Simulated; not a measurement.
Theory: DFT PBE, scalar-relativistic, plane waves, PAW. All cells share a 420 eV cutoff and Γ-centred k meshes spaced at most about 0.3 Å⁻¹ (about 0.25 or finer for metals, 2π included). No spin polarisation.

Temperature and zero-point effects are left out.

Compare these two cells of Ta2NbO4, each relaxed at this level.

A. Space group P2/m (No. 10), monoclinic, a = 5.083 Å, b = 2.807 Å, c = 5.780 Å, β = 101.0°. Around Ta on its first site lie 6 O at 2.23–2.24 Å, 2 Ta at 2.81 Å and 4 Nb at 2.90 Å; Ta on its second site is surrounded by 2 O at 2.01 Å, 4 O at 2.17 Å, 2 Ta at 2.81 Å, 4 Ta at 3.21 Å, 4 O at 3.45 Å and 2 Nb at 3.46 Å; around Nb lie 6 O at 2.19–2.29 Å, 2 Nb at 2.81 Å, 4 Ta at 2.90 Å and 2 Ta at 3.46 Å; around O on its first site lie 3 Ta at 2.17–2.24 Å and 2 Nb at 2.29 Å; around O on its second site lie 1 Ta at 2.01 Å, 1 Nb at 2.19 Å and 2 Ta at 2.23 Å.

B. Space group P-3m1 (No. 164), trigonal, a = 2.927 Å, c = 11.854 Å. Ta has 3 O at 2.06 Å, 3 O at 2.24 Å, 6 Ta at 2.93 Å and 3 Nb at 3.52 Å; around Nb lie 6 O at 2.34 Å, 6 Nb at 2.93 Å and 6 Ta at 3.52 Å; around O on its first site lie 3 Ta at 2.06 Å and 1 O at 2.64 Å; O on its second site has 3 Ta at 2.24 Å, 3 Nb at 2.34 Å, 1 O at 2.64 Å and 6 O at 2.93 Å.

**Question.** Which is lower in energy, and by how much?

**Answer.** They are level within the accuracy (6 meV/atom apart, with A the lower in these runs). A has space group P2/m (No. 10), 11.6 Å³/atom and no gap on its mesh; B has space group P-3m1 (No. 164), 12.6 Å³/atom and no gap. Both come from invented guesses. The lowest form computed isn't among them: it has space group Amm2 (No. 38), 16.0 Å³/atom and lies 34 meV/atom below the best shown.

The k mesh leaves some 4 meV/atom of noise in the energy of each metallic cell. Weakly bound directions are ill-defined at this level, which has no dispersion term (P-3m1), and this can change margins and order among such cells. Spin–orbit coupling, which can matter for Ta, is left out. In P2/m, P-3m1 an odd number of electrons in the primitive cell allows no gap without spin; a larger cell or a magnetic state could open one. A magnetic state wasn't ruled out in cells without spin, among them P2/m, P-3m1. Cells relaxed within their symmetry can be saddle points. Some types were kept out of the candidates beforehand, so the set may lack a known form.
